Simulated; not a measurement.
Computed with an electronic-structure code, DFT PBE, scalar-relativistic, plane waves, PAW. Several structures of TiPdSe4 were relaxed, and the powder pattern of one of them was computed from 10° to 70° in 2θ (λ = 1.5406 Å; lines under 1 % are left out).

Cu Kα1 powder pattern (kinematic, no thermal factors).
```tsv
2θ (°)	relative intensity
15.51	39
23.35	6
29.34	100
31.31	9
32.39	56
36.98	64
42.68	88
47.75	5
49.21	20
50.03	63
50.71	3
52.70	9
55.91	3
56.42	8
59.06	13
60.21	8
60.87	8
63.82	13
64.22	15
65.32	8
67.82	21
```

Problem. Which structure gives it?
A.

```
Ti Pd Se
1.0
     3.64325    0.00000    0.00000
    -1.82162    3.15514    0.00000
     0.00000    0.00000   11.41893
Ti Pd Se
1 1 4
Direct
  0.66667 0.33333 0.50000
  0.66667 0.33333 0.00000
  0.33333 0.66667 0.63636
  0.00000 0.00000 0.87672
  0.00000 0.00000 0.12328
  0.33333 0.66667 0.36364
```

B.

```
Ti Pd Se
1.0
     6.09949    0.00000    0.00000
     0.00000    3.63475    0.00000
    -0.01463    0.00000    6.61228
Ti Pd Se
1 1 4
Direct
  0.00000 0.00000 0.00000
  0.50000 0.50000 0.00000
  0.34065 0.00000 0.22452
  0.65935 0.00000 0.77548
  0.16266 0.50000 0.76805
  0.83734 0.50000 0.23195
```

C.

```
Ti Pd Se
1.0
     3.64070    0.00000    0.00000
    -1.82035    3.15294    0.00000
     0.00000    0.00000   13.11153
Ti Pd Se
1 1 4
Direct
  0.00000 0.00000 0.50000
  0.00000 0.00000 0.00000
  0.33333 0.66667 0.89573
  0.33333 0.66667 0.38508
  0.66667 0.33333 0.61492
  0.66667 0.33333 0.10427
```

Solution. A. Its strongest line, at 2θ = 29.34°, has d = λ/(2 sin θ) = 3.041 Å and is the (1 0 1) reflection of the conventional P-6m2 cell with a = 3.643 Å, c = 11.419 Å. The others have their strongest lines at 13.4° (B); 31.5° (C).

The cells needn't be stable.
